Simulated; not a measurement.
## Structures of NbSi3: which is lowest?

Plane-wave DFT with scalar-relativistic PAW potentials, cutoff 420 eV, Γ-centred meshes chosen by cell and gap, Gaussian smearing with energies taken to zero width. Every cell was relaxed (cell and atoms) in a run of its own, within the symmetry of its start. Functional: PBE.

Relaxed structures (starts from databases or built by putting these elements on another compound's sites):
A. Pm-3m, 4 atoms in the computed cell, a = 3.886 Å; sites (symmetry × multiplicity) Nb m-3m × 1, Si 4/mm.m × 3; start: built
B. Fm-3m, 4 atoms in the computed cell, a = 6.257 Å; sites (symmetry × multiplicity) Nb m-3m × 4, Si -43m × 8 + m-3m × 4; start: built
C. R-3m, 4 atoms in the computed cell, a = 5.231 Å, c = 12.277 Å; sites (symmetry × multiplicity) Nb -3m × 3, Si .2/m × 9; start: built

Q: Rank them by energy. Could pressure change the order?

A:
| structure | group | E − E(lowest) (meV/atom) | V (Å³/atom) | gap on mesh (eV) |
| --- | --- | --- | --- | --- |
| A | Pm-3m | 0.0 | 14.67 | 0.00 |
| B | Fm-3m | 220 | 15.31 | 0.00 |
| C | R-3m | 557 | 24.25 | 0.00 |

A is lowest, 220 meV/atom under B. The lowest is also the densest of these, so pressure wouldn't bring one of the others in at first order. Other structures may lie lower than all of these, and vibrations aren't counted.

Time and hardware: 3 timed runs behind this (PBE cell relaxation; inputs of 4 atoms) needed 16 to 47 s of wall time each, on one thread of Intel Xeon Platinum 8488C (Sapphire Rapids). Launch command: `dft run input.yaml --threads 1 --pin off --max-ram 2560MiB --backend cpu --events-out ev --progress --plain --runs-dir out`. The hosts were shared, and the program was a development build.
